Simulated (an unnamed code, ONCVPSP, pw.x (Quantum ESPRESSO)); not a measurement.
Equation-of-state test of one ONCV potential (P)

```json
{
 "Element": "phosphorus",
 "Generator": "ONCVPSP 4.0.1.1 (patched build)",
 "Type": "optimised norm-conserving Vanderbilt (ONCV)",
 "Functional": "PBE",
 "Relativity": "scalar-relativistic",
 "Frozen core": "[Ne]",
 "Valence charge": "5",
 "Reference configuration": "3s2 3p3",
 "Partial waves": "3s: rc 1.60 bohr, ncon 4, nbas 7, qcut 3.7 1/bohr, 2 projectors, debl 3.5 Ha; 3p: rc 2.05 bohr, ncon 4, nbas 8, qcut 4.6 1/bohr, 1 projector; d scattering state at 0.4 Ha: rc 2.00 bohr, ncon 4, nbas 6, qcut 4.4 1/bohr, 1 projector",
 "Local potential": "polynomial inside 1.00 bohr (lpopt 5, dvloc0 2 Ha)",
 "Core correction": "Teter function, fcfact 4, rcfact 1.25"
}
```

Crystal test: sc P in pw.x 7.5, no spin, 13³ k-points, Fermi–Dirac smearing 0.01 Ry, cutoffs 105/420 Ry. The reference is all-electron LAPW (unnamed code) with the same functional, mesh and smearing; V0 and B0 come from Birch–Murnaghan fits to the pressures at five volumes. Errors are pseudo minus all-electron; Δ is the rms difference of the E(V) curves that follow from these fits, minima aligned, over ±6 % about the mean V0. Mesh and smearing are coarse, so the numbers serve the comparison and aren't converged zero-temperature values; the lattice is a test structure that the element need not adopt.

| V (Å³/atom) | P all-electron (GPa) | P pseudo (GPa) |
| --- | --- | --- |
| 13.890 | 7.01 | 6.84 |
| 14.255 | 3.42 | 3.25 |
| 14.621 | 0.27 | 0.12 |
| 14.987 | -2.41 | -2.54 |
| 15.352 | -4.62 | -4.74 |

All-electron: a0 = 2.447 Å (V0 = 14.66 Å³/atom), B0 = 113.3 GPa.

Pseudopotential: mean pressure error (GPa): -0.14; a0 (Å): 2.446; a0 error (%): -0.04; B0 error (%): +0.1; Δ (meV/atom): 0.5.

Problem. At the middle volume, how do free energy and pressure move when the wave cutoff is lowered (ecutrho kept at four times it)?

Solution.

```tsv
cutoff (Ry)	shift of F (meV/atom)	shift of P (GPa)
47	+47.7	-0.16
63	+36.8	-0.68
84	+7.5	-0.53
```

Input at the middle volume:

```
&control
  calculation='scf', prefix='x', pseudo_dir='./', outdir='./tmp', tstress=.true., disk_io='none'
/
&system
  ibrav=0, nat=1, ntyp=1, ecutwfc=105, ecutrho=420, nbnd=9,
  occupations='smearing', smearing='fd', degauss=0.01
/
&electrons
  conv_thr=1e-09, mixing_beta=0.4, electron_maxstep=70
/
ATOMIC_SPECIES
P 1.0 P.UPF
CELL_PARAMETERS angstrom
  2.44526365 0.00000000 0.00000000
  0.00000000 2.44526365 0.00000000
  0.00000000 0.00000000 2.44526365
ATOMIC_POSITIONS crystal
P 0.0000 0.0000 0.0000
K_POINTS automatic
13 13 13 0 0 0
```

```bash
pw.x < P.scf.in > P.scf.out
```

Lines of the output:

```
Message from routine setup:
     using ibrav=0 with symmetry is DISCOURAGED, use correct ibrav instead
     lattice parameter (alat)  =       4.6209  a.u.
     unit-cell volume          =      98.6674 (a.u.)^3
     number of electrons       =         5.00
     number of Kohn-Sham states=            9
     kinetic-energy cutoff     =     105.0000  Ry
     charge density cutoff     =     420.0000  Ry
     scf convergence threshold =      1.0E-09
     Exchange-correlation= PBE
     number of k points=    84  Fermi-Dirac smearing, width (Ry)=  0.0100
     iteration #  1     ecut=   105.00 Ry     beta= 0.40
     total energy              =     -13.87211162 Ry
     estimated scf accuracy    <       0.00525692 Ry
     iteration #  2     ecut=   105.00 Ry     beta= 0.40
     total energy              =     -13.87220288 Ry
     estimated scf accuracy    <       0.00190090 Ry
     iteration #  3     ecut=   105.00 Ry     beta= 0.40
     total energy              =     -13.87221539 Ry
     estimated scf accuracy    <       0.00000059 Ry
     iteration #  4     ecut=   105.00 Ry     beta= 0.40
     total energy              =     -13.87221602 Ry
     estimated scf accuracy    <       0.00000030 Ry
     iteration #  5     ecut=   105.00 Ry     beta= 0.40
     total energy              =     -13.87221609 Ry
     estimated scf accuracy    <       0.00000003 Ry
     iteration #  6     ecut=   105.00 Ry     beta= 0.40
     total energy              =     -13.87221607 Ry
     estimated scf accuracy    <       0.00000002 Ry
     iteration #  7     ecut=   105.00 Ry     beta= 0.40
     total energy              =     -13.87221608 Ry
     estimated scf accuracy    <          2.7E-09 Ry
     iteration #  8     ecut=   105.00 Ry     beta= 0.40
     the Fermi energy is    11.0267 ev
!    total energy              =     -13.87221608 Ry
     estimated scf accuracy    <          1.8E-10 Ry
     smearing contrib. (-TS)   =      -0.00129049 Ry
     The total energy is F=E-TS. E is the sum of the following terms:
     one-electron contribution =       5.27120292 Ry
     hartree contribution      =       0.42312619 Ry
     xc contribution           =      -4.21483260 Ry
     ewald contribution        =     -15.35042210 Ry
     convergence has been achieved in   8 iterations
          total   stress  (Ry/bohr**3)                   (kbar)     P=        1.22
     Message from routine punch:
     Nothing written, as per user request (disk_io='none')
```

The run at the middle volume (84 k-points, 8 iterations) took about 17 s on one core of a shared host (Neoverse-N1, 64 threads, 124 GiB, load 57).
